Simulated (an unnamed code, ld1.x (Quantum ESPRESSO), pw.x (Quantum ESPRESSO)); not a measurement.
## Ru (Z = 44) (bcc): variants of one ultrasoft potential in the solid

ruthenium (Ru), ultrasoft, made with ld1.x (Quantum ESPRESSO) 7.5 (PBEsol, scalar-relativistic). Core [Ar] 3d10, reference 4s2 4p6 4d7 5s1 5p0. Waves: 4s (bound): rcut 1.80, rcutus 2.10 bohr; 5s (bound): rcut 1.80, rcutus 2.10 bohr; 4p (bound): rcut 1.80, rcutus 2.10 bohr; 5p (bound, empty): rcut 1.80, rcutus 2.10 bohr; 4d (bound): rcut 1.60, rcutus 2.15 bohr; 4d channel at 0.65 Ry: rcut 1.60, rcutus 2.15 bohr. Local part: all-electron potential smoothed inside 2.00 bohr (lloc = -2). Core correction: none. Augmentation charge: PSQ, inside the norm-conserving radii.

Crystal test: bcc Ru in pw.x 7.5, no spin, 15³ k-points, Fermi–Dirac smearing 0.01 Ry, cutoffs set for each file from its atomic test. The reference is all-electron LAPW (unnamed code) with the same functional, mesh and smearing; V0 and B0 come from Birch–Murnaghan fits to the pressures at five volumes. Errors are pseudo minus all-electron; Δ is the rms difference of the E(V) curves that follow from these fits, minima aligned, over ±6 % about the mean V0. Mesh and smearing are coarse, so the numbers serve the comparison and aren't converged zero-temperature values; the lattice is a test structure that the element need not adopt.

All-electron: a0 = 3.021 Å (V0 = 13.79 Å³/atom), B0 = 307.4 GPa.

Base: This is a poor potential for the solid. Atomic configuration tests: test run stopped at test 2 of 7 (negative rho).

2 further variants are left out: they gave no file fit for a test, a broken result, the same result as the base, or pressures whose basis-set error rivals the error shown.

| change | cutoffs (Ry) | pw.x | a0 (Å) | a0 error (%) | B0 error (%) | Δ (meV/atom) | mean pressure error (GPa) |
| --- | --- | --- | --- | --- | --- | --- | --- |
| base | 50/400 | converged | 3.049 | +0.91 | -4.2 | 25.0 | +8.65 |
| local potential all-electron potential smoothed inside 1.65 bohr (lloc = -1) | 50/400 | failed (cdiaghg: S matrix not positive definite) | – | – | – | – | – |
| waves 4p (bound): rcut 1.80, rcutus 2.84 bohr; 5p (bound): rcut 1.80, rcutus 2.84 bohr | 50/400 | converged | 3.041 | +0.65 | -0.9 | 18.3 | +6.38 |

(1) Give the row for: waves 4d (bound): rcut 1.60, rcutus 3.28 bohr; 4d channel at 0.65 Ry: rcut 1.60, rcutus 3.28 bohr.

Answers

(1) pw.x: converged; mean pressure error (GPa): +10.00; a0 (Å): 3.052; a0 error (%): +1.01; B0 error (%): -1.6; Δ (meV/atom): 28.4.

Cost: 4 of the runs behind this took 0.88 to 1.4 s of wall time each, on one thread of Arm Neoverse V2. The hosts were shared, so the times are rough.
